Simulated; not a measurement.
**Ga4BiAs3: the band gap up the ladder of functionals**

One table from this session's results is given with a row withheld; the runs are named, their logs left out.

Code: an electronic-structure code. PAW datasets, plane waves. These are computed values for a spin-unpolarised cell that may be hypothetical; none is a measurement.

### Starting point

The cell was relaxed beforehand with r2SCAN.

The symmetry is R3m (No. 160, trigonal); a = 4.130 Å, c = 40.559 Å in the conventional setting, 24.96 Å³ an atom. As has 4 Ga at 2.44–2.51 Å; As has 4 Ga at 2.46–2.50 Å; As has 4 Ga at 2.47–2.50 Å; Bi has 4 Ga at 2.64–2.75 Å; Ga has 4 As at 2.46–2.51 Å.

Structure file:

```xyz
8
Lattice="2.0649 1.1922 13.5196 -2.0649 1.1922 13.5196 0.0000 -2.3844 13.5196" Properties=species:S:1:pos:R:3 pbc="T T T"
As    0.0000    0.0000    0.1587
As    0.0000    0.0000   30.4283
As    0.0000    0.0000   20.1320
Bi    0.0000    0.0000   10.1072
Ga    0.0000    0.0000   27.9676
Ga    0.0000    0.0000   17.6607
Ga    0.0000    0.0000    7.3620
Ga    0.0000    0.0000   38.2792
```

Set-up of the first run:

The input, input.yaml:

```yaml
crystal:
  lattice:
    - [2.064941398, 1.192194472, 13.5196122375]
    - [-2.064941398, 1.192194472, 13.5196122375]
    - [0.0, -2.384388944, 13.5196122375]
  atoms:
    - { symbol: As, position: [0.003913398, 0.003913398, 0.003913398] }
    - { symbol: As, position: [0.7502254935, 0.7502254935, 0.7502254935] }
    - { symbol: As, position: [0.4963643183, 0.4963643183, 0.4963643183] }
    - { symbol: Bi, position: [0.24919856, 0.24919856, 0.24919856] }
    - { symbol: Ga, position: [0.6895554433, 0.6895554433, 0.6895554433] }
    - { symbol: Ga, position: [0.4354339136, 0.4354339136, 0.4354339136] }
    - { symbol: Ga, position: [0.1815145042, 0.1815145042, 0.1815145042] }
    - { symbol: Ga, position: [0.9437943691, 0.9437943691, 0.9437943691] }
kpoints:
  mp_grid: { grid: [8, 8, 8] }
  band_path:
    path:
      - [[0.0, 0.0, 0.0], [-0.5, -0.5, -0.5], [-0.5, -0.1718507798798, -0.8281492201202]]
      - [[-0.1718507798798, 0.1718507798798, -0.5], [6.272487300529e-17, -7.863311283753e-17, -0.5], [0.0, 0.0, 0.0], [1.033179082693e-16, 0.3359253899399, -0.3359253899399]]
      - [[-0.3359253899399, -1.572662256751e-16, -0.6640746100601], [-0.5, -1.572662256751e-16, -0.5], [0.0, 0.0, 0.0]]
    npoints: 10
hamiltonian:
  xc: pbe
scf:
  occupations: { method: fermi_dirac, width: 0.02 }
  n_extra_bands: 6
output:
  forces: true
  stress: true
  eigenvalues: true
```

Run with:

```bash
> dft run input.yaml --threads 2 --pin off --max-ram 29491MiB --backend cpu --events-out ev --progress --plain --runs-dir out
```

Steps of the session up to this table: Band structure with PBE; r2SCAN at the same geometry; Single point with HSE06; Single point with PBE+SOC.

One of the session's tables, all rows but one given; the rest of the session is left out.

```
  level  gap (eV)
    PBE     -0.09
 r2SCAN         ?
  HSE06     -0.02
PBE+SOC     -0.27
```

**Question.** Estimate the row for r2SCAN.

The run gave: gap (eV): -0.03. In the column «gap (eV)» it lies between PBE (-0.09) and HSE06 (-0.02).

Meshes: PBE 8×8×8, r2SCAN 8×8×8, HSE06 4×4×4, PBE+SOC 8×8×8

What this shows: Every level leaves the bands touching or overlapping.

To keep in mind: Warnings in the runs' records: filled band counts differ across k points, stress scf threshold loose, stress exchange threshold loose.

Run times: 4 timed runs behind this (inputs of 8 atoms) took 21 s to 2.5 min of wall time each, on 2 threads of AMD EPYC 7R13 (Zen 3), plus one NVIDIA H100 GPU for 2 of the runs. Of these: PBE band structure, 46 s on 2 threads; r2SCAN single point, 70 s on 2 threads; HSE06 single point, 2.5 min on one NVIDIA H100 GPU, with 2 threads. Each time covers all that its run computed. The hosts were shared, so the times are rough. The program was a development build.
